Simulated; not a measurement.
**Relaxing palladium (simple cubic)**

Method: DFT, LDA (PW92), plane waves (420 eV) with PAW, scalar-relativistic. The PAW files were generated under PBE, with cores re-solved for the functional.

k-point mesh 12×12×12, Fermi-Dirac smearing 0.05 eV, starting moments 0.50 μB. Cell and atoms relax.

Starting structure:

```yaml
crystal:
  lattice:
    - [2.5140960172, 0.0, 0.0]
    - [0.0, 2.5140960172, 0.0]
    - [0.0, 0.0, 2.5140960172]
  atoms:
    - { symbol: Pd, position: [0.0, 0.0, 0.0], spin: 0.5 }
hamiltonian:
  xc: lda
  pseudopotentials:
    kind: paw
    paw:
      Pd: "pseudopotentials/Pd.paw"
basis:
  ecutwfc: 420
  fft_grid_basis: typed
kpoints:
  mp_grid: { grid: [12, 12, 12], shift: [0, 0, 0] }
magnetization:
  spin_polarized: true
scf:
  occupations: { method: fermi_dirac, width: 0.05 }
relax:
  max_steps: 60
  f_tol: 0.01
  cell: {}
output:
  write_density: true
  write_potential: true
  elf: true
  volumetric_format: npy
```

**Question.** The pressure at the start is 5.2 GPa. By how much does the volume change?

**Answer.** From 15.89 to 16.36 Å³ per atom, 3.0 %. The final cell has a = 2.539 Å.

**Question.** How much energy does the relaxation gain?

**Answer.** 7.5 meV per atom.

Path of the relaxation (the plane waves are chosen anew near the end, which can shift the energy a little):

| step | E − E(final) (meV/atom) | V (Å³/atom) | P (GPa) | max force (eV/Å) |
| --- | --- | --- | --- | --- |
| 0 | 7.45 | 15.891 | 5.20 | 0.000 |
| 1 | 0.64 | 16.495 | -1.28 | 0.000 |
| 2 | 0.09 | 16.372 | -0.08 | 0.000 |
| 3 | 0.09 | 16.364 | 0.00 | 0.000 |
| 4 | 0.00 | 16.364 | 0.00 | 0.000 |

**Question.** Which magnetic state does it end in?

**Answer.** non-magnetic.

Run time: the run behind this took 14 s of wall time on 2 threads (processor not recorded). The program was a development build.
